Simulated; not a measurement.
Input

```yaml
crystal:
  lattice:
    - [3.2798920862, 0.0, 0.0]
    - [-1.6399460431, 2.8404698683, 0.0]
    - [0.0, 0.0, 10.668409617]
  atoms:
    - { symbol: Mg, position: [0.0, 0.0, 1.0] }
    - { symbol: Mg, position: [1.0, 0.0, 0.5] }
    - { symbol: Mg, position: [0.3333333333, 0.6666666667, 0.25] }
    - { symbol: Mg, position: [0.6666666667, 0.3333333333, 0.75] }
hamiltonian:
  xc: pbe
  pseudopotentials:
    kind: paw
    paw:
      Mg: "pseudopotentials/Mg.paw"
basis:
  ecutwfc: 420
  fft_grid_basis: typed
kpoints:
  mp_grid: { grid: [13, 13, 4], shift: [0, 0, 0] }
magnetization:
  spin_polarized: false
scf:
  occupations: { method: fermi_dirac, width: 0.1 }
  lower_state_search: "off"
output:
  stress: true
  write_density: true
  write_potential: true
  elf: true
  volumetric_format: npy
```

Output

```
Engine: dft, x86_64-unknown-linux-gnu
Pseudopotentials: kind: paw
Pseudopotential: Mg, paw, valence charge 10, recommended cutoff 420 eV (normal) 
Functional definition: PBE
  parameter kappa = 0.804
  parameter beta = 0.06672455060314922
  exchange = pbe_x(kappa = kappa, mu = beta*pi^2/3)
  correlation = pbe_c(beta = beta)
Crystal: 4 atoms, lattice volume = 99.392 Å³
Basis set: ecut = 420 eV, 1979 PW (Γ)
Bands: 24, of which v1, the nominal top of the filled ones, is band 20 counted from 1 (19 counted from 0)
Symmetry: 24 space group operations
Space group: P63/mmc (ITA 194), of the structure as read, at distance tolerance 4.6e-5 Å
k-points: 63 of 676
Non-local potential: Mg, projectors of the file, l = 0: 3, l = 1: 2, l = 2: 1
PAW form: soft (Blöchl's): semilocal exchange-correlation on the pseudo side does not see the compensation charge
PAW one-centre angular grid: Mg, 110 points (default); XC on 64 Gauss nodes
Initial density: superposition of atomic densities (neutral atoms: chi_scale 0, normalization atom), corrected by the library's trained network
Initial wavefunctions: pseudopotential atomic-orbital guess
Functional: x = pbe(κ = 0.804, μ = 0.2195149727645171), c = pbe(β = 0.06672455060314922)
SCF iter   1: F=—  HF=-7695.151931 eV  |F-HF|=—  |Δ(HF+E_count)|=         —  Δρ=7.47e-4  dr2=6.21e-4  ethr=1.77e-3  ⟨swp⟩=5.7  Hψ=6847  notcnv=0
SCF iter   2: F=—  HF=-7695.151915 eV  |F-HF|=—  |Δ(HF+E_count)|=   1.59e-5  Δρ=5.08e-4  dr2=3.09e-4  ethr=1.55e-6  ⟨swp⟩=2.0  Hψ=2439  notcnv=0
SCF iter   3: F=—  HF=-7695.151949 eV  |F-HF|=—  |Δ(HF+E_count)|=   3.34e-5  Δρ=9.10e-5  dr2=9.83e-6  ethr=7.72e-7  ⟨swp⟩=1.8  Hψ=1607  notcnv=0
SCF iter   4: F=—  HF=-7695.151943 eV  |F-HF|=—  |Δ(HF+E_count)|=   5.69e-6  Δρ=3.51e-5  dr2=9.13e-7  ethr=2.46e-8  ⟨swp⟩=2.4  Hψ=2654  notcnv=0
iter 5 did not close the SCF: its close was put off for the readings that it lacked (scf_convergence_deferred on its scf_iter line)
SCF iter   5: F=-7695.151944 eV  HF=-7695.151944 eV  |F-HF|=2.68e-8  |Δ(HF+E_count)|=   8.89e-7  Δρ=8.12e-6  dr2=5.02e-8  ethr=2.28e-9  ⟨swp⟩=3.0  Hψ=2663  notcnv=0
SCF iter   6: F=-7695.151944 eV  HF=-7695.151944 eV  |F-HF|=1.16e-9  |Δ(HF+E_count)|=   7.75e-9  Δρ=1.60e-6  dr2=2.54e-9  ethr=1.25e-10  ⟨swp⟩=5.3  Hψ=8899  notcnv=0
SCF 1 converged in 6 iterations: F = -7695.151944 eV  dr2 = 2.54e-9
SCF converged after 6 iterations
Free energy (F): -7695.151944 eV
Harris-Foulkes:  -7695.151944 eV  (|F-HF|=1.16e-9)
Internal energy: -7695.082327 eV  (E = F + TS)
E sigma→0 (E₀):  -7695.117136 eV
Entropy (-TS):   -0.069617 eV (-17.404 meV/atom)
Fermi energy:    5.063294 eV
--- Per-component energies (eV) ---
  E_band       = -1457.598832
  E_kinetic    = 297.363194
  E_local      = -6605.155379  (includes V_loc(G=0)·N_el)
  E_nonlocal   = 382.921766
  E_hartree    = 2363.579045
  E_xc         = -112.375657
  E_vxc        = -144.910960  (∫ρ·V_xc dr)
  E_paw        = -1170.955335  (= ΣΔE_a)
  E_vpaw       = -114.974263  (= ΣTr[D̂ρ^β])
  E_aug_tail   = -0.000011  (compensation charges beyond the density's cutoff)
  E_ewald      = -2850.459951
  E_smearing   = -0.069617  (= −TS)
  E_closure    = 0.000000  (closes the sum)
  Σ components = -7695.151944   (vs F -7695.151944, Δ=0.00e0)
--- Stress (GPa, compression-positive) ---
       -2.285688       0.000000       0.000000
        0.000000      -2.285688       0.000000
        0.000000       0.000000      -2.224554
  P = ⅓ Tr σ = -2.2653 GPa (-22.653 kbar)
--- Band table (eV; the first three rows and the last of 63) ---
  k-point 0: bands = ["-71.0949", "-71.0947", "-71.0882", "-71.0880", "-37.8589", "-37.8501", "-37.8433", "-37.8400", "-37.8400", "-37.8396", "-37.8396", "-37.8345", "-37.8328", "-37.8328", "-37.8323", "-37.8323", "-1.5753", "-0.2560", "-0.2534", "3.4651", "3.7599", "9.7857", "9.7933", "15.4954"]
  k-point 1: bands = ["-71.0949", "-71.0948", "-71.0881", "-71.0880", "-37.8580", "-37.8523", "-37.8411", "-37.8400", "-37.8400", "-37.8396", "-37.8396", "-37.8354", "-37.8327", "-37.8327", "-37.8324", "-37.8324", "-1.4922", "-0.8301", "0.4800", "2.4105", "4.9594", "8.0473", "11.6475", "15.5061"]
  k-point 2: bands = ["-71.0948", "-71.0948", "-71.0881", "-71.0881", "-37.8557", "-37.8557", "-37.8398", "-37.8398", "-37.8398", "-37.8398", "-37.8378", "-37.8378", "-37.8325", "-37.8325", "-37.8325", "-37.8325", "-1.2433", "-1.2433", "1.3703", "1.3703", "6.4342", "6.4342", "13.5906", "13.5906"]
  k-point 62: bands = ["-71.0934", "-71.0934", "-71.0868", "-71.0868", "-37.8543", "-37.8543", "-37.8525", "-37.8525", "-37.8499", "-37.8499", "-37.8448", "-37.8448", "-37.8410", "-37.8410", "-37.8391", "-37.8391", "3.9108", "3.9108", "5.1703", "5.1703", "5.2758", "5.2758", "6.4915", "6.4915"]
```

Command:

```sh
dft run input.yaml --threads 1 --pin off --max-ram 3584MiB --backend cpu --events-out ev --progress --plain --runs-dir out
```

On 1 thread of Intel(R) Xeon(R) Platinum 8259CL CPU @ 2.50GHz (Skylake/Cascade Lake) (shared host) this took about 8.7 s of wall time and 8.6 s of CPU time.
